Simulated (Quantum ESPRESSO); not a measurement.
A run of Quantum ESPRESSO 7.5 is set up as follows.

Contents of pw.in:

```
&CONTROL
  calculation = 'scf'
  prefix = 'pwscf'
  outdir = './tmp'
  pseudo_dir = './pseudo'
  tprnfor = .true.
  tstress = .true.
  disk_io = 'low'
/
&SYSTEM
  ibrav = 0
  celldm(1) = 8
  nat = 2
  ntyp = 2
  ecutwfc = 55
  ecutrho = 440
  nbnd = 15
  occupations = 'smearing'
  smearing = 'fd'
  degauss = 0.00367493
/
&ELECTRONS
  conv_thr = 4d-10
  electron_maxstep = 120
  mixing_beta = 0.5
/
ATOMIC_SPECIES
Ti    47.8670 ti_pbe_v1.4.uspp.F.UPF
O     15.9990 O.pbe-n-kjpaw_psl.0.1.UPF
CELL_PARAMETERS alat
  0.7108653627734   0.0000000000000   0.0000000000000
  0.0000000000000   0.7108653627734   0.0000000000000
  0.0000000000000   0.0000000000000   0.8693732279494
ATOMIC_POSITIONS crystal
Ti     0.0000000000    0.0000000000    0.0000000000
O      0.0000000000    0.0000000000    0.5000000000
K_POINTS automatic
9 9 7 0 0 0
```

File pp_density.in:

```
&INPUTPP
  prefix = 'pwscf'
  outdir = './tmp'
  filplot = 'density.dat'
  plot_num = 0
/
&PLOT
  nfile = 1
  filepp(1) = 'density.dat'
  iflag = 3
  output_format = 6
  fileout = 'density.cube'
/
```

Contents of pp_potential.in:

```
&INPUTPP
  prefix = 'pwscf'
  outdir = './tmp'
  filplot = 'potential.dat'
  plot_num = 11
/
&PLOT
  nfile = 1
  filepp(1) = 'potential.dat'
  iflag = 3
  output_format = 6
  fileout = 'potential.cube'
/
```

Potentials or basis: SSSP 1.3 efficiency PBE.

Launch:

```bash
$ OMP_NUM_THREADS=1 pw.x -in pw.in > pw.out
$ OMP_NUM_THREADS=1 pp.x -in pp_density.in > pp_density.out
$ OMP_NUM_THREADS=1 pp.x -in pp_potential.in > pp_potential.out
```

Task: What does it give for the pressure?

Result: 0.0 GPa.

Task: Estimate the band gap on the k mesh.

Result: None (metal or under the smearing width).

Stress tensor (GPa, compression positive):
```
 0.11  0.00  0.00
 0.00  0.11  0.00
 0.00  0.00 -0.36
```

Caveat: semilocal functionals often make such compounds metallic where correlation or magnetic order opens a gap, which also shifts bond lengths.

The PBE single point behind this (2 atoms in its input) took 29 s (wall time) on one thread of Arm Neoverse V1. The host was shared, so the time is rough.
